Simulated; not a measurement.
**Is this TlS structure stable?**

The cell was found from a structure generator's guess, not taken from experiment.

Method: DFT PBE, scalar-relativistic, plane waves, PAW. The final run on the 2-atom cell used 420 eV, a Γ-centred 16×16×16 mesh, 0.10 eV smearing and no spin polarisation.

```
Tl S
1.0
     0.00000    2.92866    2.92866
     2.92866    0.00000    2.92866
     2.92866    2.92866    0.00000
Tl S
1 1
Direct
  0.00000 0.00000 0.00000
  0.50000 0.50000 0.50000
```

Energies over the elements count from the elements' standard structures at the same level, with no fitted energy shifts.

**Question.** These tests were run: energy against the elements; phonons at Γ. What do they show?

**Answer.**

```json
{"test": "energy against the elements", "result": "−0.18 eV/atom"}
{"test": "phonons at Γ", "result": "lowest optical mode 110 cm⁻¹"}
```

It fails none of these tests. Whether a mixture of other phases lies lower isn't tested here. Phonons away from Γ weren't computed.

Spin–orbit coupling, which can matter for Tl, is left out. An odd number of electrons in the primitive cell allows no gap without spin; a larger cell or a magnetic state could open one. The reference form of S is held partly by dispersion forces, which this level lacks. The run for the phonons used a 16×16×16 k mesh and Fermi–Dirac smearing of 0.15 eV.

Wall times, where recorded: PBE single point (2 atoms), 0.63 s; PBE cell relaxation (2 runs, 2 atoms), 8.1 to 15 s each; PBE phonon run, 38 s. They ran on one thread of Intel Xeon Platinum 8559C (Emerald Rapids). This isn't a like-for-like benchmark. The hosts were shared, so the times are rough. The program was a development build.
